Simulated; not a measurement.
Recipe of this trial structure of B₆N: random cell by space group and Wyckoff sites (P6/mmm, No. 191). Lengths were set from tabulated atomic sizes, so they are only a guess.

Space group P6/mmm (No. 191). a = 3.740 Å, b = 3.740 Å, c = 5.035 Å, α = 90.00°, β = 90.00°, γ = 120.00°
```
atom  site  symmetry       x       y       z
   B    2e       6mm  0.0000  0.0000  0.7189
   B    4h       3m. 0.3333  0.6667  0.6258
   N    1a     6/mmm  0.0000  0.0000  0.0000
```

These are results of DFT PBE, scalar-relativistic, plane waves, PAW, not measurements. Cutoff 420 eV, Gaussian smearing, Γ-centred meshes. Cell and atoms relax first on a coarse mesh, the cell is then made exact in the group found at 0.06 to 0.08 Å, and last on a converged mesh; the steps can't lower the symmetry of their start. No spin polarisation.

A guess keeps its type if space group and coordination stay and the shape of the cell changes little (axis ratios within about 15 %, angles within 6°); the volume may change.

Task: Does it keep its structure type, or change into something else?

Result: It doesn't keep its type. The symmetry stays P6/mmm (No. 191). The volume per atom shrinks by 17.2 %, from 8.7 to 7.2 Å³. The shortest distance goes from 1.27 Å (B–B) to 1.34 Å (B–N). The ratio c/a of the conventional cell changes by a factor of 1.59. Counting neighbours within 15 % of an atom's shortest distance, the start has B 1, N 2 and the end B 1/7, N 2. In detail, at the end B on a site of symmetry 6mm is surrounded by 1 N at 1.34 Å and 6 B at 1.98 Å; B on a site of symmetry 3m has 3 B at 1.74 Å, 1 B at 1.84 Å and 3 B at 1.98 Å; around N lie 2 B at 1.34 Å.

```xyz
7
Lattice="3.0055 0.0000 0.0000 -1.5028 2.6028 0.0000 0.0000 0.0000 6.4540" Properties=species:S:1:pos:R:3 pbc="T T T"
B     0.0000    0.0000    5.1112
B     0.0000    0.0000    1.3428
B     0.0000    1.7352    4.1480
B     0.0000    1.7352    2.3060
B     1.5028    0.8676    2.3060
B     1.5028    0.8676    4.1480
N     0.0000    0.0000    0.0000
```

Energies over the elements count from the elements' standard structures at the same level (N₂ as a molecule), with no fitted energy shifts.

Task: At what energy does it end?

Result: +0.23 eV/atom. It can't be a ground state, since the elements alone are lower.

The last run used a 12×12×6 mesh (in the run's order of axes) for its 7-atom cell and Gaussian smearing of 0.10 eV. A structure relaxed within its symmetry needn't be a true minimum. Another cell of the same search, in R-3m, lies 0.57 eV/atom lower, so this cell isn't the stable form at this level.

In counts of neighbours, a slash parts the counts of unlike sites.

Wall-clock times, where recorded: PBE single point (2 runs, 7 atoms), 13 to 14 s each; PBE cell relaxation (3 runs, 7 to 14 atoms), 42 to 77 s each. They ran on one thread of Intel Xeon at 2.5 GHz (Skylake/Cascade Lake). Launch command: `dft run input.yaml --threads 1 --pin off --max-ram 2560MiB --backend cpu --events-out ev --progress --plain --runs-dir out`. The times give a sense of scale, and aren't a controlled comparison. The hosts were shared, so the times are rough. The program was a development build.
